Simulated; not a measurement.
The elements of this relaxed trial crystal are hidden behind letters.

```
lattice vectors (Å)
   5.9172    0.0000    0.0000
   0.0000    5.9172    0.0000
   0.0000    0.0000    9.7570
fractional positions
X 0.5000 0.0000 0.0000
X 0.0000 0.5000 0.5000
X 0.0000 0.0000 0.2500
X 0.0000 0.0000 0.7500
Z 0.2703 0.0000 0.1413
Z 0.7297 0.0000 0.1413
Z 0.2703 0.0000 0.8587
Z 0.7297 0.0000 0.8587
Z 0.0000 0.2703 0.3587
Z 0.0000 0.7297 0.3587
Z 0.0000 0.2703 0.6413
Z 0.0000 0.7297 0.6413
```

All numbers below come from an electronic-structure code, DFT PBE, scalar-relativistic, plane waves, PAW. Settings of the last relaxation (12-atom cell): 420 eV, 4×4×4 k points, Gaussian smearing of 0.02 eV, no spin polarisation.

- Space group: P4_2/mmc (No. 131)
- Conventional cell: a = 5.917 Å, c = 9.757 Å
- Volume per atom: 28.47 Å³
- Density: 2.01 g/cm³
- Formation energy: −2.115 eV/atom
- Gap on the 4×4×4 mesh of the 12-atom cell: 3.47 eV

Energies are uncorrected and count from the elements' standard states at the same level.

Problem. X is a d-block element of period 4 and Z is a p-block element of period 2. Which elements are they?

Solution. X = Zn, Z = F, so the formula is ZnF2. Density times volume gives a mean mass of 2.01 × 28.47/1.6605 = 34.5 u per atom, and this set has 34.5 u. Among the elements that the hints allow, noble gases aside, only these give it. Zn on a site of symmetry mmm has 4 F at 1.94 Å; Zn on a site of symmetry -4m2 has 4 F at 1.92 Å; around F lie 2 Zn at 1.92–1.94 Å.

Kohn–Sham gaps at this level usually fall short of measured ones. Symmetry constrained the relaxation, so the result can be a saddle point.

Wall time of the runs with 12 atoms in the input, where recorded: PBE single point, 8.9 s; PBE cell relaxation (2 runs), 2.1 to 3.1 min each. They ran on one thread of Arm Neoverse V2. Launch command: `dft run input.yaml --threads 1 --pin off --max-ram 2560MiB --backend cpu --events-out ev --progress --plain --runs-dir out`. The times give a sense of scale, and aren't a controlled comparison. The hosts were shared with other jobs. The program was a development build.
